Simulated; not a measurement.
The calculation used DFT PBE, scalar-relativistic, plane waves, PAW. All cells share a 420 eV cutoff and Γ-centred k meshes spaced at most about 0.3 Å⁻¹ (about 0.25 or finer for metals, 2π included). No spin polarisation.

All energies are static (0 K, no zero-point motion).

Two forms of AlGa3Sb2 were relaxed alike.

A.

```cif
data_structure
_symmetry_space_group_name_H-M 'P-3m1'
_symmetry_Int_Tables_number 164
_cell_length_a 4.1237
_cell_length_b 4.1237
_cell_length_c 9.3576
_cell_angle_alpha 90.000
_cell_angle_beta 90.000
_cell_angle_gamma 120.000
_cell_volume 137.81
loop_
_atom_site_label
_atom_site_type_symbol
_atom_site_symmetry_multiplicity
_atom_site_Wyckoff_symbol
_atom_site_fract_x
_atom_site_fract_y
_atom_site_fract_z
_atom_site_occupancy
Al1 Al 1 a 0.00000 0.00000 0.00000 1
Ga1 Ga 2 d 0.66667 0.33333 0.34938 1
Ga2 Ga 1 b 0.00000 0.00000 0.50000 1
Sb1 Sb 2 d 0.33333 0.66667 0.17593 1
```

B.

```cif
data_structure
_symmetry_space_group_name_H-M 'P4mm'
_symmetry_Int_Tables_number 99
_cell_length_a 3.9819
_cell_length_b 3.9819
_cell_length_c 8.9012
_cell_angle_alpha 90.000
_cell_angle_beta 90.000
_cell_angle_gamma 90.000
_cell_volume 141.14
loop_
_atom_site_label
_atom_site_type_symbol
_atom_site_symmetry_multiplicity
_atom_site_Wyckoff_symbol
_atom_site_fract_x
_atom_site_fract_y
_atom_site_fract_z
_atom_site_occupancy
Al1 Al 1 b 0.50000 0.50000 0.10963 1
Ga1 Ga 1 a 0.00000 0.00000 0.74682 1
Ga2 Ga 1 a 0.00000 0.00000 0.39258 1
Ga3 Ga 1 b 0.50000 0.50000 0.75479 1
Sb1 Sb 1 a 0.00000 0.00000 0.06501 1
Sb2 Sb 1 b 0.50000 0.50000 0.43117 1
```

Question: Which would you expect to be lower, and how large is the difference?

Answer: They are level within the accuracy (2 meV/atom apart, with A the lower in these runs). A has space group P-3m1 (No. 164), 23.0 Å³/atom and no gap on its mesh; B has space group P4mm (No. 99), 23.5 Å³/atom and no gap. Counting Sb atoms around Al and Ga (those within 1.25 times the shortest such distance or 1.15 times the sum of covalent radii, 1.27 where that leaves under three; the shortest distance is added where it exceeds 1.18 times the sum of covalent radii; a slash parts the counts of unlike sites), A has Al 6, Ga 3/6 from 3.9 Å and B has Al 5, Ga 1/5. Even the lower one lies +0.05 eV/atom against the reference forms of the elements (uncorrected), so neither is stable at this level. Both come from invented guesses. The lowest form computed isn't among them: it has space group P3m1 (No. 156), 23.6 Å³/atom and lies 8 meV/atom below the best shown.

The k mesh leaves some 4 meV/atom of noise in the energy of each metallic cell. These runs have no spin–orbit coupling, which can matter for Sb. Cells relaxed within their symmetry can be saddle points. Some types were kept out of the candidates beforehand, so the set may lack a known form.
